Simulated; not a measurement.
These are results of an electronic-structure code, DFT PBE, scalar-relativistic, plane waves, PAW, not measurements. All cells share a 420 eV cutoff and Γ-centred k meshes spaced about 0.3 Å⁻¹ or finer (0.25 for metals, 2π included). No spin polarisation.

These are static total energies at zero pressure.

Compare these two cells of HfZr₂Se₄, each relaxed at this level.

A.

```yaml
crystal:
  lattice:
    - [7.21226, -1.82910, 0.00000]
    - [7.21226, 1.82910, 0.00000]
    - [-3.07137, 0.00000, 6.01628]
  atoms:
    - { symbol: Zr, position: [0.25427, 0.25427, 0.30361] }
    - { symbol: Zr, position: [0.74573, 0.74573, 0.69639] }
    - { symbol: Hf, position: [0.00000, 0.00000, 0.00000] }
    - { symbol: Se, position: [0.36676, 0.36676, 0.03381] }
    - { symbol: Se, position: [0.63324, 0.63324, 0.96618] }
    - { symbol: Se, position: [0.10473, 0.10473, 0.44092] }
    - { symbol: Se, position: [0.89527, 0.89527, 0.55909] }
```

B.

```yaml
crystal:
  lattice:
    - [1.92009, 1.10856, 13.08010]
    - [-1.92009, 1.10856, 13.08010]
    - [0.00000, -2.21713, 13.08010]
  atoms:
    - { symbol: Zr, position: [0.58559, 0.58559, 0.58559] }
    - { symbol: Zr, position: [0.41441, 0.41441, 0.41441] }
    - { symbol: Hf, position: [0.00000, 0.00000, 0.00000] }
    - { symbol: Se, position: [0.87959, 0.87959, 0.87959] }
    - { symbol: Se, position: [0.12041, 0.12041, 0.12041] }
    - { symbol: Se, position: [0.70583, 0.70583, 0.70583] }
    - { symbol: Se, position: [0.29417, 0.29417, 0.29417] }
```

Question: Which is lower in energy, and by how much?

Answer: A is lower, by 186 meV/atom. A has space group C2/m (No. 12), 22.7 Å³/atom and no gap on its mesh; B has space group R-3m (No. 166), 23.9 Å³/atom and no gap. Counting Se atoms around Hf and Zr (those within 1.25 times the shortest such distance or 1.15 times the sum of covalent radii), A and B both have Hf 6, Zr 6. Both come from trial cells of a structure search.

No dispersion correction is applied, so the spacing and binding between layers, chains or molecules are poorly described (R-3m), and this can change margins and order among such cells. These runs have no spin–orbit coupling, which can matter for Hf. Trial moments fell under 0.15 μB along the way in C2/m and R-3m; another start might hold them. Cells relaxed within their symmetry can be saddle points.

Wall time of the runs with 7 atoms in the input, where recorded: PBE single point (2 runs), 2.6 to 4.2 min each; PBE cell relaxation (2 runs), 26 min each. They ran on one thread of Intel Xeon at 2.5 GHz (Skylake/Cascade Lake). Launch command: `dft run input.yaml --threads 1 --pin off --max-ram 2560MiB --backend cpu --events-out ev --progress --plain --runs-dir out`. The times give a sense of scale, and aren't a controlled comparison. The hosts were shared, and the program was a development build.
